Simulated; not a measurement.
## AsO2: rattling a relaxed structure

It was reached by relaxing an invented guess, and it needn't be the stable form of this composition.

Theory: DFT PBE, scalar-relativistic, plane waves, PAW. Plane waves to 420 eV, a k mesh through Γ of 6×6×4 on the computed 12-atom cell and Gaussian smearing (0.02 eV); no spin polarisation.

The cell below (12 atoms, space group P1 (No. 1)) is relaxed within its symmetry.

```yaml
crystal:
  lattice:
    - [4.84619, 0.00000, 0.00000]
    - [-0.63183, 4.83608, 0.00000]
    - [-2.00694, -0.52797, 8.20323]
  atoms:
    - { symbol: As, position: [0.81674, 0.48540, 0.96727] }
    - { symbol: As, position: [0.53355, 0.87743, 0.50182] }
    - { symbol: As, position: [0.97082, 0.96879, 0.24753] }
    - { symbol: As, position: [0.06135, 0.05951, 0.76147] }
    - { symbol: O, position: [0.79124, 0.20896, 0.14881] }
    - { symbol: O, position: [0.07620, 0.73034, 0.12177] }
    - { symbol: O, position: [0.10502, 0.30969, 0.92216] }
    - { symbol: O, position: [0.87621, 0.74993, 0.78850] }
    - { symbol: O, position: [0.75690, 0.77408, 0.35123] }
    - { symbol: O, position: [0.30645, 0.10945, 0.37108] }
    - { symbol: O, position: [0.81931, 0.16489, 0.58876] }
    - { symbol: O, position: [0.38620, 0.06153, 0.72959] }
```

For the test it was strained at random (σ = 1.5 % a component), the atoms were moved at random (σ = 0.05 Å), and all was relaxed again on a coarse 4×4×2 mesh (in the run’s order of axes) with 0.10 eV smearing, with no symmetry imposed.

**Question.** Is the structure stable against such a distortion?

**Answer.** It returns, within 1 meV/atom of the unmoved cell on that mesh and with the same symmetry when read at 0.1 Å. So it is stable against the distortions that fit this cell and that this random move excites. Modes that don't fit the cell aren't tested.

Wall times with 12 atoms in the input, where recorded: PBE single point, 6.8 s; PBE cell relaxation (2 runs), 71 s to 2.3 min each. They ran on 4 threads of AMD EPYC 7R43 (Zen 3). Launch command: `dft run input.yaml --threads 4 --pin off --max-ram 8192MiB --backend cpu --events-out ev --progress --plain --runs-dir out`. This isn't a like-for-like benchmark. The hosts were shared, and the program was a development build.
